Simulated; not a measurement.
Input

```yaml
crystal:
  lattice:
    - [-1.1871780774, 1.1871780774, 1.1871780774]
    - [1.1871780774, -1.1871780774, 1.1871780774]
    - [1.1871780774, 1.1871780774, -1.1871780774]
  atoms:
    - { symbol: C, position: [0.0, 0.0, 0.0] }
hamiltonian:
  xc: pbe
  pseudopotentials:
    kind: paw_fr
    paw:
      C: "pseudopotentials/C.paw"
basis:
  ecutwfc: 420
  fft_grid_basis: typed
kpoints:
  mp_grid: { grid: [18, 18, 18], shift: [0, 0, 0] }
magnetization:
  noncollinear: true
  spin_orbit: true
scf:
  occupations: { method: fermi_dirac, width: 0.1 }
```

Output

```
Engine: dft, x86_64-unknown-linux-gnu
Pseudopotentials: kind: paw_fr
Pseudopotential: C, paw_fr, valence charge 4, recommended cutoff 420 eV (normal) 
Functional definition: PBE
  parameter kappa = 0.804
  parameter beta = 0.06672455060314922
  exchange = pbe_x(kappa = kappa, mu = beta*pi^2/3)
  correlation = pbe_c(beta = beta)
non-collinear run that drives no moment, with spin-orbit: no starting moment large enough to seed its density (crystal.atoms[].spin), no starting occupations that ask for one, no magnetisation constraint and no magnetic field, so the semilocal B_xc is pinned to zero
Crystal: 1 atoms, lattice volume = 6.693 Å³
Basis set: ecut = 420 eV, 135 PW (Γ)
Bands: 12, of which v1, the nominal top of the filled ones, is band 4 counted from 1 (3 counted from 0)
Symmetry: 48 space group operations + 48 with time reversal
Magnetic group: BNS 229.141 (UNI 1643), of the structure as read, at distance tolerance 1.9e-5 Å
k-points: 195 of 5832
Projection manifold: j_resolved (fully-relativistic pseudo-atomic orbitals)
Non-local potential: C, projectors of the file, l = 0: 2, l = 1: 4, l = 2: 2
PAW form: soft (Blöchl's): semilocal exchange-correlation on the pseudo side does not see the compensation charge
PAW one-centre angular grid: C, 110 points (default); XC on 64 Gauss nodes
Initial density: superposition of atomic densities (chi_scale 0.1, normalization cell)
Initial wavefunctions: pseudopotential atomic-orbital guess
Functional: x = pbe(κ = 0.804, μ = 0.2195149727645171), c = pbe(β = 0.06672455060314922)
SCF iter   1: F=—  HF=-246.582277 eV  |F-HF|=—  |Δ(HF+E_count)|=         —  Δρ=1.89e-2  dr2=7.94e-3  dr2_m=0.00e0 (ungated)  ethr=3.10e-3  |M|=0.00e0 ∫|m|=0.00e0 μB  |m|>n=0.0e0 m-floor=0.0e0 τ_xc=0.0e0  β_m=0.30  ⟨swp⟩=4.9  Hψ=6383  notcnv=0  defer=8
SCF iter   2: F=—  HF=-246.584855 eV  |F-HF|=—  |Δ(HF+E_count)|=   2.58e-3  Δρ=1.32e-2  dr2=3.78e-3  dr2_m=0.00e0 (ungated)  ethr=1.99e-4  |M|=0.00e0 ∫|m|=0.00e0 μB  |m|>n=0.0e0 m-floor=0.0e0 τ_xc=0.0e0  β_m=0.64  ⟨swp⟩=1.0  Hψ=1950  notcnv=0  defer=96
SCF iter   3: F=—  HF=-246.588048 eV  |F-HF|=—  |Δ(HF+E_count)|=   3.19e-3  Δρ=7.85e-4  dr2=2.23e-5  dr2_m=0.00e0 (ungated)  ethr=9.44e-5  |M|=0.00e0 ∫|m|=0.00e0 μB  |m|>n=0.0e0 m-floor=0.0e0 τ_xc=0.0e0  β_m=0.82  ⟨swp⟩=2.7  Hψ=1565  notcnv=0  defer=100
SCF iter   4: F=—  HF=-246.588047 eV  |F-HF|=—  |Δ(HF+E_count)|=   4.87e-7  Δρ=1.51e-4  dr2=8.58e-7  dr2_m=0.00e0 (ungated)  ethr=5.58e-7  |M|=0.00e0 ∫|m|=0.00e0 μB  |m|>n=0.0e0 m-floor=0.0e0 τ_xc=0.0e0  β_m=0.69  ⟨swp⟩=2.4  Hψ=1306  notcnv=0  defer=100
SCF iter   5: F=-246.588047 eV  HF=-246.588047 eV  |F-HF|=2.41e-9  |Δ(HF+E_count)|=   3.01e-7  Δρ=1.81e-5  dr2=1.10e-8  dr2_m=0.00e0 (ungated)  ethr=2.50e-9  |M|=0.00e0 ∫|m|=0.00e0 μB  |m|>n=0.0e0 m-floor=0.0e0 τ_xc=0.0e0  ⟨swp⟩=2.0  Hψ=1972  notcnv=0
SCF 1 converged in 5 iterations: F = -246.588047 eV  dr2 = 1.10e-8
SCF converged after 5 iterations
Magnetization: |M| = 0.0000 μB,  M = (+0.0000, +0.0000, +0.0000) μB
Absolute magnetization: 0.0000 μB (∫|m|)
  site 0: m = (+0.0000, +0.0000, +0.0000) μB, |m| = 0.0000 μB  (R = 0.85 Å)
Free energy (F): -246.588047 eV
Harris-Foulkes:  -246.588047 eV  (|F-HF|=2.41e-9)
Internal energy: -246.576920 eV  (E = F + TS)
E sigma→0 (E₀):  -246.582484 eV
Entropy (-TS):   -0.011127 eV (-11.127 meV/atom)
Fermi energy:    11.539201 eV
--- Per-component energies (eV) ---
  E_band       = 16.878035
  E_kinetic    = 79.441614
  E_local      = -38.701391  (includes V_loc(G=0)·N_el)
  E_nonlocal   = 28.267569
  E_hartree    = 4.868321
  E_xc         = -46.512752
  E_vxc        = -57.558415  (∫ρ·V_xc dr)
  E_paw        = -97.374787  (= ΣΔE_a)
  E_vpaw       = -4.308326  (= ΣTr[D̂ρ^β])
  E_aug_tail   = 0.000002  (compensation charges beyond the density's cutoff)
  E_ewald      = -176.565496
  E_smearing   = -0.011127  (= −TS)
  E_closure    = -0.000000  (closes the sum)
  Σ components = -246.588047   (vs F -246.588047, Δ=0.00e0)
```

Command:

```sh
dft run input.yaml --threads 1 --pin off --max-ram 3584MiB --backend cpu --events-out ev --progress --plain --runs-dir out
```

On 1 thread of Intel(R) Xeon(R) Platinum 8259CL CPU @ 2.50GHz (Skylake/Cascade Lake) (shared host) this took about 2.6 s of wall time and 2.4 s of CPU time.
